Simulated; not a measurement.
Computed with an electronic-structure code, not measured. Plane-wave DFT: an element X is put into a periodic supercell of the crystal below and the atoms relax. X is one of the candidates, and is told by the neutral defect's formation energy over the elements (uncorrected), its moments where the run had spin, and its relaxed neighbours, eight at most.

```
cell
1.0
     2.0659    1.1927    7.6716
    -2.0659    1.1927    7.6716
     0.0000   -2.3855    7.6716
Rb Gd S
1 1 2
Direct
  0.5000 0.5000 0.5000
  0.0000 0.0000 0.0000
  0.2690 0.2690 0.2690
  0.7310 0.7310 0.7310
```

| quantity | value |
| --- | --- |
| host atoms in supercell | 16 |
| functional | PBE |
| wave cutoff | 420 eV |
| k mesh | 2, 2, 2 |
| k shift | 0, 0, 0 mesh steps |
| gaussian smearing | 0.02 eV |
| start displacement | 0 angstrom |
| electrons started on | no chosen atoms |
| candidate elements | Ca, Y, Ba, Eu, Yb, Lu |
| found formation energy | 0.236 eV |
| found moment change of cell | -7 muB |
| found absolute moment of cell | 21.11 muB |
| found largest move from host sites | 0.052 angstrom |
| found added atom moment | 0 muB |

| supercell vector | supercell times a (host cell vectors) | supercell times b (host cell vectors) | supercell times c (host cell vectors) |
| --- | --- | --- | --- |
| A | 2 | 0 | -2 |
| B | 2 | -2 | 0 |
| C | 1 | -1 | -1 |

```csv
change element,change kind,change place a (host cell vectors),change place b (host cell vectors),change place c (host cell vectors)
X,on Gd,0,0,0
```

| found neighbour element | found neighbour distance (angstrom) |
| --- | --- |
| S | 2.755 |
| S | 2.755 |
| S | 2.755 |
| S | 2.755 |
| S | 2.755 |
| S | 2.755 |

**Question.** Which element is X?

**Answer.** Lu.

Caveats: Gd without a U keeps its half-filled shell, but its 4f levels lie too near the Fermi level; the atoms kept the symmetry of the start, so a distorted state could lie lower; open f or d shells may hold a state above the lowest; the supercell is small.

Timing: 4 timed runs behind this (inputs of 4 to 16 atoms) needed 6.6 to 33 s of wall time each, on 8 threads of Arm Neoverse V1. Of these: PBE single point (16 atoms), 6.7 s; PBE relaxation (16 atoms), 26 s; PBE cell relaxation (4 atoms), 33 s. Launch command: `dft run input.yaml --threads 8 --pin off --max-ram 14336MiB --backend cpu --events-out ev --progress --plain --runs-dir out`. The times give a sense of scale, and aren't a controlled comparison. The machines were shared, so the times are rough. The program was a development build.
